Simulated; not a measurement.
HgTe (wurtzite): a single-point calculation (r2SCAN). The cell was relaxed with r2SCAN and then strained (uniaxial -3.67 % along x, other directions held), with the atoms relaxed again with r2SCAN; k points keep the names of the unstrained zone.

Input (YAML):
```yaml
crystal:
  lattice:
    - [4.4722208474, 0.0, 0.0]
    - [-2.2361104237, 4.020613376, 0.0]
    - [0.0, 0.0, 7.6245015987]
  atoms:
    - { symbol: Hg, position: [0.3304609327, 0.6609218654, 0.0028291203] }
    - { symbol: Hg, position: [0.6695390673, 0.3390781346, 0.5028291203] }
    - { symbol: Te, position: [0.3413155092, 0.6826310184, 0.3721708797] }
    - { symbol: Te, position: [0.6586844908, 0.3173689816, 0.8721708797] }
kpoints:
  mp_grid: { grid: [6, 6, 4] }
  band_path:
    path:
      - [0.0, 0.0, 0.0]
      - [0.5, 0.0, 0.0]
      - [0.3333333333, 0.3333333333, 0.0]
      - [0.0, 0.0, 0.5]
      - [0.5, 0.0, 0.5]
      - [0.3333333333, 0.3333333333, 0.5]
      - [0.0, -0.018717, -0.064046]
      - [0.0, -0.006999, -0.076335]
    npoints: 1
hamiltonian:
  xc: r2scan
scf:
  occupations: { method: fermi_dirac, width: 0.02 }
  n_extra_bands: 5
output:
  forces: true
  stress: true
  eigenvalues: true
```

Run as `dft run input.yaml --threads 4 --pin off --max-ram 3686MiB --backend cpu --events-out ev --progress --plain --runs-dir out`. Wall time 10 s on 4 threads of Intel(R) Xeon(R) Platinum 8375C CPU @ 2.90GHz (Ice Lake) (shared host); peak host memory 0.84 GiB.

The output, standing remarks left out:
```
scf.n_extra_bands = 5 over 36 filled bands (N_el = 72.0): the run solves 41 bands
Pseudopotential: Hg, paw, valence charge 20, recommended cutoff 500 eV (meta_gga)
Pseudopotential: Te, paw, valence charge 16, recommended cutoff 500 eV (meta_gga)
Functional definition: r2SCAN
  parameter k0 = 0.174
  parameter k1 = 0.065
  parameter a1 = 4.9479
  exchange = r2scan_x(k0 = k0, k1 = k1, a1 = a1)
  correlation = r2scan_c
Crystal: 4 atoms, lattice volume = 137.097 Å³
Basis set: ecut = 500 eV, 3481 PW (Γ)
Symmetry: 4 space group operations
Space group: Cmc21 (ITA 36)
k-points: 39 of 144 (time reversal used)
preconditioner: auto → Resta (q_TF=auto, 2.451 Å⁻¹)  ε∞=4.6  [σ=0.020 eV  ℏωp=19.0 eV]
SCF 1 converged in 7 iterations: F = -41646.014865 eV  dr2 = 2.54e-8
NSCF: frozen V_eff on 8 k-points
Free energy (F): -41646.014865 eV
Internal energy: -41646.014764 eV  (E = F + TS)
E sigma→0 (E₀):  -41646.014815 eV
Entropy (-TS):   -0.000101 eV (-0.025 meV/atom)
Fermi energy:    8.304527 eV
--- Per-component energies (eV) ---
  E_band       = -1626.637566
  E_kinetic    = 1567.060626
  E_local      = -9692.615189
  E_nonlocal   = -472.091557
  E_hartree    = 4711.154174
  E_xc         = -645.795653
  E_vxc        = -802.198201
  E_paw        = -29315.902651
  E_vpaw       = -1703.133791
  E_vtau       = 54.024394
  E_ewald      = -7798.097042
  E_core_change = 0.271856
  E_smearing   = -0.000101
--- Forces (eV/Å), atoms counted from 1 ---
  atom   1  Hg      0.00000    -0.00157      0.00331
  atom   2  Hg      0.00000      0.00157      0.00331
  atom   3  Te      0.00000    -0.00115    -0.00333
  atom   4  Te      0.00000      0.00115    -0.00333
--- Stress (GPa, compression-positive) ---
        2.257125       0.000000       0.000000
        0.000000       1.390536       0.000000
        0.000000       0.000000       1.028032
  P = ⅓ Tr σ = 1.5586 GPa (15.586 kbar)
```

Levels at the listed points, from bands.tsv (eV from the Fermi energy, bands near the gap, counted from 0):
```tsv
# k_distance	band_31	band_32	band_33	band_34	band_35	band_36	band_37	band_38	band_39
# fermi_ev = 8.304527
# [0, 0, 0] at k_distance = 0.000000
# [0.5, 0, 0] at k_distance = 0.803801
# [0.3333333333, 0.3333333333, 0] at k_distance = 1.259284
# [0, 0, 0.5] at k_distance = 2.259101
# [0.5, 0, 0.5] at k_distance = 3.062902
# [0.3333333333, 0.3333333333, 0.5] at k_distance = 3.518385
# [0, -0.018717, -0.064046] at k_distance = 4.563602
# [0, -0.006999, -0.076335] at k_distance = 4.584528
# levels_relative_to = fermi_ev
0.000	-1.110	-0.863	-0.468	-0.163	-0.086	0.065	0.971	4.485	4.623
0.804	-4.765	-3.256	-2.323	-1.671	-1.046	1.695	1.929	4.081	5.196
1.259	-5.223	-3.487	-2.355	-2.311	-2.010	3.128	3.139	3.413	6.466
2.259	-3.515	-0.634	-0.634	-0.431	-0.431	1.274	1.274	5.027	5.027
3.063	-5.402	-1.910	-1.910	-1.727	-1.727	1.534	1.534	3.844	3.844
3.518	-5.525	-2.828	-2.828	-1.590	-1.590	2.170	2.170	5.036	5.036
4.564	-1.133	-0.860	-0.771	-0.132	0.051	0.152	1.004	4.475	4.603
4.585	-1.112	-0.852	-0.806	-0.109	0.049	0.164	0.985	4.498	4.579
```
In order the rows are Γ, M, K, A, L, H, (0, -0.019, -0.064), (0, -0.007, -0.076).

r2SCAN shows no clear gap: PBE's bands cross or nearly cross beside k = (0, -0.019, -0.064), and the 0.10 eV read at that one point says little, since a crossing moves with the functional. The mean pressure at these positions is +1.56 GPa, compression counted positive.

Spin-unpolarised throughout. Whether this structure exists isn't addressed.

Spin-orbit coupling is left out; in compounds of Pb, Bi, Tl or Hg it can lower a gap by up to about 1 eV, split its edges or invert the bands.
